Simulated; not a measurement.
Computed with DFT PBE, scalar-relativistic, plane waves, PAW. Settings: cutoff 420 eV, Γ-centred meshes spaced at most about 0.3 Å⁻¹ (2π included), Gaussian smearing. No spin polarisation.

Temperature and zero-point effects are left out.

Two forms of Al3GaSb4 were relaxed alike.

A.

```cif
data_structure
_symmetry_space_group_name_H-M 'P3m1'
_symmetry_Int_Tables_number 156
_cell_length_a 4.3867
_cell_length_b 4.3867
_cell_length_c 14.4493
_cell_angle_alpha 90.000
_cell_angle_beta 90.000
_cell_angle_gamma 120.000
_cell_volume 240.80
loop_
_atom_site_label
_atom_site_type_symbol
_atom_site_symmetry_multiplicity
_atom_site_Wyckoff_symbol
_atom_site_fract_x
_atom_site_fract_y
_atom_site_fract_z
_atom_site_occupancy
Al1 Al 1 a 0.00000 0.00000 0.25019 1
Al2 Al 1 c 0.66667 0.33333 0.99988 1
Al3 Al 1 c 0.66667 0.33333 0.50025 1
Ga1 Ga 1 a 0.00000 0.00000 0.75057 1
Sb1 Sb 1 a 0.00000 0.00000 0.43733 1
Sb2 Sb 1 a 0.00000 0.00000 0.93731 1
Sb3 Sb 1 c 0.66667 0.33333 0.18714 1
Sb4 Sb 1 c 0.66667 0.33333 0.68753 1
```

B.

```cif
data_structure
_symmetry_space_group_name_H-M 'I-42m'
_symmetry_Int_Tables_number 121
_cell_length_a 6.2225
_cell_length_b 6.2225
_cell_length_c 12.4450
_cell_angle_alpha 90.000
_cell_angle_beta 90.000
_cell_angle_gamma 90.000
_cell_volume 481.86
loop_
_atom_site_label
_atom_site_type_symbol
_atom_site_symmetry_multiplicity
_atom_site_Wyckoff_symbol
_atom_site_fract_x
_atom_site_fract_y
_atom_site_fract_z
_atom_site_occupancy
Al1 Al 2 b 0.50000 0.50000 0.00000 1
Al2 Al 4 d 0.50000 0.00000 0.25000 1
Ga1 Ga 2 a 0.00000 0.00000 0.00000 1
Sb1 Sb 8 i 0.25023 0.25023 0.37497 1
```

Task: Which is lower in energy, and by how much?

Result: B is lower, by 7 meV/atom. A has Al and Ga ordered on wurtzite sites, space group P3m1 (No. 156), 30.1 Å³/atom and a gap of 0.39 eV on its mesh; B has Al and Ga ordered on zinc blende sites, space group I-42m (No. 121), 30.1 Å³/atom and a gap of 0.74 eV. In A, around Al on its first site lie 4 Sb at 2.69–2.70 Å; Ga is surrounded by 4 Sb at 2.69–2.70 Å; around Sb on its first site lie 4 Al at 2.69–2.70 Å; 5 more sites not described. In B, Al on a site of symmetry -42m is surrounded by 4 Sb at 2.70 Å; Ga has 4 Sb at 2.69 Å; around Sb lie 1 Ga at 2.69 Å and 3 Al at 2.69–2.70 Å; 1 more site not described. Both come from invented guesses. Shaken at random and relaxed again, A came back. Shaken at random and relaxed again, B came back. Checks on B: no imaginary mode on a 2×2×2 q mesh.

These runs have no spin–orbit coupling, which can matter for Sb. Kohn–Sham gaps at this level usually fall short of measured ones. The missing spin–orbit coupling can work the other way here.
